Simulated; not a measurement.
Level of theory: DFT PBE, scalar-relativistic, plane waves, PAW. Settings: cutoff 420 eV, Γ-centred meshes spaced at most about 0.3 Å⁻¹, and about 0.25 Å⁻¹ or finer for metals (2π included), Gaussian smearing. No spin polarisation.

Each guess is relaxed in cell and atoms at zero pressure, on a coarse mesh first where it starts far from rest and then on a converged one. The steps can't lower the symmetry of the start, but it can rise. Energies are static (0 K, no zero-point motion).

Two unrelaxed guesses for Zn₂CdTe₃:

A.

Space group P6/mmm (No. 191). a = 5.108 Å, b = 5.108 Å, c = 8.512 Å, α = 90.00°, β = 90.00°, γ = 120.00°
```tsv
atom	site	symmetry	x	y	z
Zn	2e	6mm	0.0000	0.0000	0.6172
Cd	1a	6/mmm	0.0000	0.0000	0.0000
Te	3f	mmm	0.5000	0.0000	0.0000
```

B.

Space group P6_3mc (No. 186). a = 4.184 Å, b = 4.184 Å, c = 20.713 Å, α = 90.00°, β = 90.00°, γ = 120.00°
| atom | site | symmetry | x | y | z |
| --- | --- | --- | --- | --- | --- |
| Zn | 2b | 3m. | 0.3333 | 0.6667 | 0.0003 |
| Zn | 2b | 3m. | 0.3333 | 0.6667 | 0.6670 |
| Cd | 2b | 3m. | 0.3333 | 0.6667 | 0.3337 |
| Te | 2b | 3m. | 0.3333 | 0.6667 | 0.1247 |
| Te | 2b | 3m. | 0.3333 | 0.6667 | 0.4580 |
| Te | 2b | 3m. | 0.3333 | 0.6667 | 0.7913 |

Question: Do they relax into the same structure? If not, which is lower?

Answer: No. B ends lower, by 0.84 eV/atom. A: P6/mmm at 32.1 Å³/atom → P6/mmm at 46.0 Å³/atom; B: P6_3mc at 26.2 Å³/atom → P6_3mc at 31.7 Å³/atom. Counting Te atoms around Cd and Zn (those within 1.25 times the shortest such distance or 1.15 times the sum of covalent radii, 1.27 where that leaves under three; the shortest distance is added where it exceeds 1.18 times the sum of covalent radii), the end of A has Zn 6 from 4.1 Å, Cd 6 and the end of B has Zn 4, Cd 4. End of A. Conventional cell: a = 6.413 Å, c = 7.749 Å. Around Zn lie 1 Zn at 2.50 Å, 1 Cd at 2.62 Å and 6 Te at 4.14 Å; Cd is surrounded by 2 Zn at 2.62 Å and 6 Te at 3.21 Å; Te is surrounded by 2 Cd at 3.21 Å, 4 Te at 3.21 Å and 4 Zn at 4.14 Å. End of B. Conventional cell: a = 4.457 Å, c = 22.111 Å. Around Zn on its first site lie 4 Te at 2.69–2.71 Å; around Cd lie 4 Te at 2.81–2.85 Å; around Te on its first site lie 4 Zn at 2.69–2.71 Å; 3 more sites not described.

Ends held by symmetry can be saddle points. Neither end is the lowest form computed: that has Zn and Cd ordered on zinc blende sites, space group P3m1 (No. 156) and lies 5 meV/atom below the better end. Spin–orbit coupling, which can matter for Te, is left out. Some structure types and database cells were kept out of the candidates from the start, so a known form may be missing.
